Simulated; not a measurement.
A crystal relaxed with r2SCAN in a PAW code has space group C2/m (No. 12) and a = 13.666 Å, b = 3.278 Å, c = 8.176 Å, β = 101.6°.

| atom | site | x | y | z |
| --- | --- | --- | --- | --- |
| Y | 4i | 0.6341 | 0.0000 | 0.4835 |
| Xx | 4i | 0.5300 | 0.5000 | 0.8236 |
| Xx | 4i | 0.6922 | 0.0000 | 0.1308 |
| O | 4i | 0.6229 | 0.5000 | 0.2686 |
| O | 4i | 0.8258 | 0.0000 | 0.0337 |
| O | 4i | 0.7844 | 0.0000 | 0.3675 |
| O | 4i | 0.9674 | 0.5000 | 0.3299 |
| O | 2b | 0.0000 | 0.5000 | 0.0000 |

With r2SCAN the valence top lies at Γ and the conduction bottom at Y₂, 4.00 eV higher; the smallest vertical gap, at Γ, is 4.20 eV. With HSE06 the valence top lies at Γ and the conduction bottom at Y₂, 5.13 eV higher; the smallest vertical gap, at Γ, is 5.39 eV. Meshes: r2SCAN 8×8×4, HSE06 4×4×2. r2SCAN's ε∞ is 4.3, 4.5 and 4.5 along x, y and z.

**Question.** Which element is Xx?
A. Sc
B. Lu
C. La

**Answer.** A. Xx is Sc: Y2Sc4O9 on the sites of the B-type structure (relaxed group C2/m). Around Y lie 7 O at 2.21–2.43 Å; around Sc lie 6 O at 2.07–2.27 Å; around Sc lie 7 O at 2.09–2.63 Å; around O lie 3 Sc at 2.07–2.30 Å and 2 Y at 2.38 Å; around O lie 4 Sc at 2.08–2.13 Å; around O lie 1 Sc at 2.09 Å and 3 Y at 2.21–2.43 Å; around O lie 2 Sc at 2.07 Å and 2 Y at 2.26–2.37 Å; around O lie 6 Sc at 2.27–2.63 Å.

These are computed values for a spin-unpolarised cell that may be hypothetical; none is a measurement.

The meshes of the hybrids are coarse, so their gaps aren't converged to the digits shown.

For a response run the program warns that the ground state's bands aren't all converged, so ε∞ carries an extra error.

Time and hardware: 7 timed runs behind this (inputs of 15 atoms) needed 6.2 s to 2.6 min of wall time each (median 48 s), on one NVIDIA H100 GPU, with 2 threads of AMD EPYC 7R13 (Zen 3). For example: r2SCAN single point, 6.5 s; r2SCAN relaxation, 30 s; HSE06 single point, 79 s. Each time covers all that its run computed. The hosts were shared, and the program was a development build.
